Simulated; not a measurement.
# LuAl2Si2: relaxation

input.yaml:

```yaml
crystal:
  lattice:
    - [4.030744, 0.0, 0.0]
    - [-2.015372, 3.490731, 0.0]
    - [0.0, 0.0, 6.409465]
  atoms:
    - { symbol: Al, position: [0.3333, 0.6667, 0.6415] }
    - { symbol: Al, position: [0.6667, 0.3333, 0.3585] }
    - { symbol: Lu, position: [0.0, 0.0, 0.0] }
    - { symbol: Si, position: [0.3333, 0.6667, 0.25137] }
    - { symbol: Si, position: [0.6667, 0.3333, 0.74863] }
  symmetry: { tolerance: 0.0003 }
kpoints:
  mp_grid: { grid: [8, 8, 5], shift: [0, 0, 0] }
magnetization:
  spin_polarized: false
scf:
  occupations: { method: fermi_dirac }
  lower_state_search: "off"
hamiltonian:
  pseudopotentials: { kind: paw }
  xc: pbe
basis:
  ecutwfc: 420
  fft_grid_basis: typed
relax:
  max_steps: 80
  cell: { p_target: 0.0 }
output:
  forces: true
  stress: true
  eigenvalues: true
  bader: true
  populations: true
  elf: true
  write_potential: true
  volumetric_format: npy
  dos:
    e_range: [-12, 8]
    de: 0.05
    projected: { site_lists: { Al: [Al], Lu: [Lu], Si: [Si] } }
checkpoint:
  read: saved_state
```

Launch command:

```bash
dft run input.yaml --threads 2 --pin off --max-ram 2560MiB --backend cpu --events-out ev --progress --plain --runs-dir out
```

Origin of the cell: a known structure type with other elements, at an estimated volume, so it need not be a known compound.

The smearing width isn't typed, so it takes its default of 0.1 eV.

The saved state is a converged single point of the same cell.

Excerpt of the output:

```
SCF iter   1: F=—  HF=-17080.479639 eV  Δρ=8.33e-4  dr2=1.26e-3
SCF iter   2: F=—  HF=-17080.479528 eV  Δρ=5.38e-4  dr2=5.54e-4
SCF iter   3: F=—  HF=-17080.479460 eV  Δρ=1.97e-4  dr2=3.05e-5
SCF iter   4: F=—  HF=-17080.479426 eV  Δρ=8.12e-5  dr2=7.08e-6
SCF iter   5: F=—  HF=-17080.479452 eV  Δρ=2.31e-5  dr2=1.26e-6
SCF iter   6: F=—  HF=-17080.479452 eV  Δρ=8.68e-6  dr2=1.20e-7
SCF iter   7: F=-17080.479452 eV  HF=-17080.479452 eV  Δρ=2.67e-6  dr2=1.24e-8
relax step   1: F+E_penalty+E_count = -17080.479452 eV  Δ(F+E_penalty+E_count) = +0.000e0 eV  max|allowed force component| = 1.739e-1 eV/Å  Δτ_max = 0.0000 Å  P = +7.429 GPa  Ω = 90.183 Å³  ( […]
relax step   2: F+E_penalty+E_count = -17080.623222 eV  Δ(F+E_penalty+E_count) = -1.438e-1 eV  max|allowed force component| = 3.737e-1 eV/Å  Δτ_max = 0.0538 Å  P = -0.594 GPa  Ω = 98.709 Å³ […]
relax step   3: F+E_penalty+E_count = -17080.661897 eV  Δ(F+E_penalty+E_count) = -3.868e-2 eV  max|allowed force component| = 6.610e-2 eV/Å  Δτ_max = 0.0503 Å  P = -0.095 GPa  Ω = 97.411 Å³ […]
relax step   4: F+E_penalty+E_count = -17080.662587 eV  Δ(F+E_penalty+E_count) = -6.898e-4 eV  max|allowed force component| = 1.675e-2 eV/Å  Δτ_max = 0.0063 Å  P = +0.000 GPa  Ω = 97.334 Å³ […]
relax step   5: F+E_penalty+E_count = -17080.662635 eV  Δ(F+E_penalty+E_count) = -4.788e-5 eV  max|allowed force component| = 4.552e-4 eV/Å  Δτ_max = 0.0017 Å  P = +0.007 GPa  Ω = 97.334 Å³ […]
relax step   6: F+E_penalty+E_count = -17080.665494 eV  Δ(F+E_penalty+E_count) = -2.859e-3 eV  max|allowed force component| = 2.779e-4 eV/Å  Δτ_max = 0.0000 Å  P = +0.043 GPa  Ω = 97.334 Å³  stress off target by 5.46e-2 GPa […]
relax step   7: F+E_penalty+E_count = -17080.665493 eV  Δ(F+E_penalty+E_count) = +8.799e-7 eV  max|allowed force component| = 2.482e-4 eV/Å  Δτ_max = 0.0004 Å  P = +0.005 GPa  Ω = 97.380 Å³ […]
relax step   8: F+E_penalty+E_count = -17080.665510 eV  Δ(F+E_penalty+E_count) = -1.698e-5 eV  max|allowed force component| = 2.301e-4 eV/Å  Δτ_max = 0.0000 Å  P = +0.005 GPa  Ω = 97.380 Å³  stress off target by 7.01e-3 GPa […]
SCF 8 converged in 6 iterations: F = -17080.665510 eV  dr2 = 3.38e-11
basis re-selected at this cell: Δ(F+E_penalty+E_count) = -1.698e-5 eV, ΔP = +0.000 GPa vs the last step (what re-selecting the basis moved, of the pressure what is left beyond the Pulay corre […]
SCF converged after 6 iterations
Free energy (F): -17080.665510 eV
Harris-Foulkes:  -17080.665510 eV  (|F-HF|=1.46e-11)
Internal energy: -17080.609647 eV  (E = F + TS)
E sigma→0 (E₀):  -17080.637578 eV
Entropy (-TS):   -0.055863 eV (-11.173 meV/atom)
Fermi energy:    9.786140 eV
--- Per-component energies (eV) ---
  E_band       = -49.376686
  E_kinetic    = 546.189844
  E_local      = -8845.668858  (includes V_loc(G=0)·N_el)
  E_nonlocal   = 647.838459
  E_hartree    = 3835.919503
  E_xc         = -409.147953
  E_vxc        = -411.249798  (∫ρ·V_xc dr)
  E_paw        = -9333.767828  (= ΣΔE_a)
  E_vpaw       = 341.674554  (= ΣTr[D̂ρ^β])
  E_aug_tail   = 0.000041  (compensation charges beyond the density's cutoff)
  E_ewald      = -3521.972854
  E_smearing   = -0.055863  (= −TS)
  Σ components = -17080.665510   (vs F -17080.665510, Δ=0.00e0)
--- Forces (eV/Å), atoms counted from 1 ---
  atom   1  Al     0.000000     0.000000     0.000222
  atom   2  Al     0.000000    -0.000000    -0.000222
  atom   3  Lu     0.000000     0.000000     0.000000
  atom   4  Si    -0.000000     0.000000    -0.000230
  atom   5  Si    -0.000000    -0.000000     0.000230
  max |Σ_I F_I| component: 2.49e-17 eV/Å
--- Stress (GPa, compression-positive) ---
        0.007010       0.000000      -0.000000
        0.000000       0.007010       0.000000
       -0.000000       0.000000       0.002287
  P = ⅓ Tr σ = 0.0054 GPa (0.054 kbar)
--- Relaxed structure (6 steps of the walk, 6 accepted, 2 SCFs on fresh bases) ---
  F+E_penalty+E_count = -17080.665510 eV   max|allowed force component| = 2.301e-4 eV/Å   (the final SCF, on the basis selected at the relaxed cell)
  cell:  # Å, volume = 97.3797 Å³
    - [4.194438, 0.0, 0.0]
    - [-2.097219, 3.632490, 0.0]
    - [0.0, 0.0, 6.391314]
  atoms:
    - { symbol: Al, position: [0.333333, 0.666667, 0.648807] }
    - { symbol: Al, position: [0.666667, 0.333333, 0.351193] }
    - { symbol: Lu, position: [0.0, 0.0, 2.300e-19] }
    - { symbol: Si, position: [0.333333, 0.666667, 0.252337] }
    - { symbol: Si, position: [0.666667, 0.333333, 0.747663] }
--- Löwdin populations: 5 sites ---
  site symbol       q [e]
     0     Al      2.7104
     1     Al      2.7104
     2     Lu     24.7049
     3     Si      4.3501
     4     Si      4.3501
  spilling = 0.004467 (of n_electrons = 39.000000)
--- Bader charges: 5 sites ---
  site symbol  charge [e]  shift [e]
     0     Al      1.6649     0.0026
     1     Al      1.6650     0.0026
     2     Lu      1.4773     0.0000
     3     Si     -2.4036     0.0026
     4     Si     -2.4036     0.0026
  estimated error of the sums over rays = 7.8e-4 e
```

Before:

Space group P-3m1 (No. 164); the run's cell has a = 4.031 Å, b = 4.031 Å, c = 6.409 Å, α = 90.00°, β = 90.00°, γ = 120.00°. Shortest distances: Al–Si 2.43 Å, Lu–Si 2.83 Å, Al–Al 2.95 Å, Al–Lu 3.27 Å.

The relaxed structure.

Space group P-3m1 (No. 164); the run's cell has a = 4.194 Å, b = 4.194 Å, c = 6.391 Å, α = 90.00°, β = 90.00°, γ = 120.00°. Shortest distances: Al–Si 2.50 Å, Lu–Si 2.91 Å, Al–Al 3.08 Å, Al–Lu 3.30 Å.

```yaml
Free_energy_lowered_by: 37.2 meV/atom
Volume_change: 7.98 %
Final_pressure: 0.01 GPa
Relaxation_steps_listed: 8
```

Caveats: no moments, though an odd count or open d shells may carry them; no spin-orbit coupling, though heavy elements are present; the relaxation held the start's symmetry, so the end may be a saddle point.

The run took 34 s on 2 threads of Intel(R) Xeon(R) Gold 6455B (Sapphire Rapids), with other jobs on the host, peak memory 0.49 GiB, from a saved density.
